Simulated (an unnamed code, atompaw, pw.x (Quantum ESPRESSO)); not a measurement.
# What a changed setting does to a pw.x run (bcc Al)

Potential: PAW, atompaw 4.2.0.5, PBE; core [Ne], reference 3s1.5 3p1.5; waves: 3s (bound): rc 2.50 bohr; 3s channel at 0.25 Ry: rc 2.50 bohr; 3p (bound): rc 2.00 bohr; 3p channel at 1.65 Ry: rc 2.50 bohr; 3d channel at 0.2 Ry: rc 2.50 bohr; 3d channel at 1.15 Ry: rc 2.50 bohr; local part: troulliermartins scheme with l = 3 at 0.5 Ry, radius 2.05 bohr; core correction: smooth core density matched at 1.80 bohr; augmentation: besselshape compensation charge, radius 2.50 bohr; PAW radius 2.50 bohr; waves and projectors: custom polynom2 7 10 vanderbiltortho.

The reference run (k-mesh 14³, cutoffs 40/400 Ry, Fermi–Dirac 0.01 Ry, mixing_beta 0.4, conv_thr 1e-9, no spin) gives -0.04 GPa at 16.945 Å³/atom, where all-electron LAPW gives 0.07 GPa. This run, with its own iteration cap, changes degauss to 1e-05, a wrong or extreme entry chosen on purpose.

```
&control
  calculation='scf', prefix='x', pseudo_dir='./', outdir='./tmp', tstress=.true., disk_io='none'
/
&system
  ibrav=0, nat=1, ntyp=1, ecutwfc=40, ecutrho=400, nbnd=8,
  occupations='smearing', smearing='fd', degauss=1e-05
/
&electrons
  conv_thr=1e-09, mixing_beta=0.4, electron_maxstep=70
/
ATOMIC_SPECIES
Al 1.0 Al.UPF
CELL_PARAMETERS angstrom
  -1.61805716 1.61805716 1.61805716
  1.61805716 -1.61805716 1.61805716
  1.61805716 1.61805716 -1.61805716
ATOMIC_POSITIONS crystal
Al 0.0000 0.0000 0.0000
K_POINTS automatic
14 14 14 0 0 0
```

```bash
pw.x < Al.scf.in > Al.scf.out
```

Question: How does the run end?

Answer: It converges in 18 iterations; the free energy moves by +13.1 meV/atom and the pressure by +0.14 GPa. With next to no smearing the run approaches the zero-width result on this mesh, which converges more slowly with k-points.

```
Message from routine setup:
     using ibrav=0 with symmetry is DISCOURAGED, use correct ibrav instead
     lattice parameter (alat)  =       5.2961  a.u.
     unit-cell volume          =     114.3505 (a.u.)^3
     number of electrons       =         3.00
     number of Kohn-Sham states=            8
     kinetic-energy cutoff     =      40.0000  Ry
     charge density cutoff     =     400.0000  Ry
     scf convergence threshold =      1.0E-09
     Exchange-correlation= SLA PW PBX PBC
     number of k points=   104  Fermi-Dirac smearing, width (Ry)=  0.0000
     iteration #  1     ecut=    40.00 Ry     beta= 0.40
     total energy              =     -39.51678437 Ry
     estimated scf accuracy    <       0.00069294 Ry
     iteration #  2     ecut=    40.00 Ry     beta= 0.40
     total energy              =     -39.60188967 Ry
     estimated scf accuracy    <       0.00215859 Ry
     iteration #  3     ecut=    40.00 Ry     beta= 0.40
     total energy              =     -39.50207581 Ry
     estimated scf accuracy    <       0.00250588 Ry
     iteration #  4     ecut=    40.00 Ry     beta= 0.40
     total energy              =     -39.50273350 Ry
     estimated scf accuracy    <       0.00003634 Ry
     iteration #  5     ecut=    40.00 Ry     beta= 0.40
     total energy              =     -39.50342649 Ry
     estimated scf accuracy    <       0.00039029 Ry
     iteration #  6     ecut=    40.00 Ry     beta= 0.40
     total energy              =     -39.50257616 Ry
     estimated scf accuracy    <       0.00230329 Ry
     [... 6 iterations left out ...]
     iteration # 13     ecut=    40.00 Ry     beta= 0.40
     total energy              =     -39.50264502 Ry
     estimated scf accuracy    <       0.00000201 Ry
     iteration # 14     ecut=    40.00 Ry     beta= 0.40
     total energy              =     -39.50264513 Ry
     estimated scf accuracy    <       0.00000280 Ry
     iteration # 15     ecut=    40.00 Ry     beta= 0.40
     total energy              =     -39.50264576 Ry
     estimated scf accuracy    <       0.00000215 Ry
     iteration # 16     ecut=    40.00 Ry     beta= 0.40
     total energy              =     -39.50264618 Ry
     estimated scf accuracy    <       0.00000123 Ry
     iteration # 17     ecut=    40.00 Ry     beta= 0.40
     total energy              =     -39.50264622 Ry
     estimated scf accuracy    <       0.00000001 Ry
     iteration # 18     ecut=    40.00 Ry     beta= 0.40
     the Fermi energy is     7.6918 ev
!    total energy              =     -39.50264623 Ry
     estimated scf accuracy    <          3.5E-10 Ry
     smearing contrib. (-TS)   =      -0.00000023 Ry
     The total energy is F=E-TS. E is the sum of the following terms:
     one-electron contribution =       3.11486644 Ry
     hartree contribution      =       0.00314048 Ry
     xc contribution           =      -1.94060304 Ry
     ewald contribution        =      -5.35586600 Ry
     one-center paw contrib.   =     -35.32418387 Ry
     convergence has been achieved in  18 iterations
          total   stress  (Ry/bohr**3)                   (kbar)     P=        1.00
     Message from routine punch:
     Nothing written, as per user request (disk_io='none')
```

The run took about 17 s on one core of a shared host (Intel(R) Xeon(R) 6975P-C, 192 threads, 756 GiB, load 105).

Quantum ESPRESSO was version 7.5.
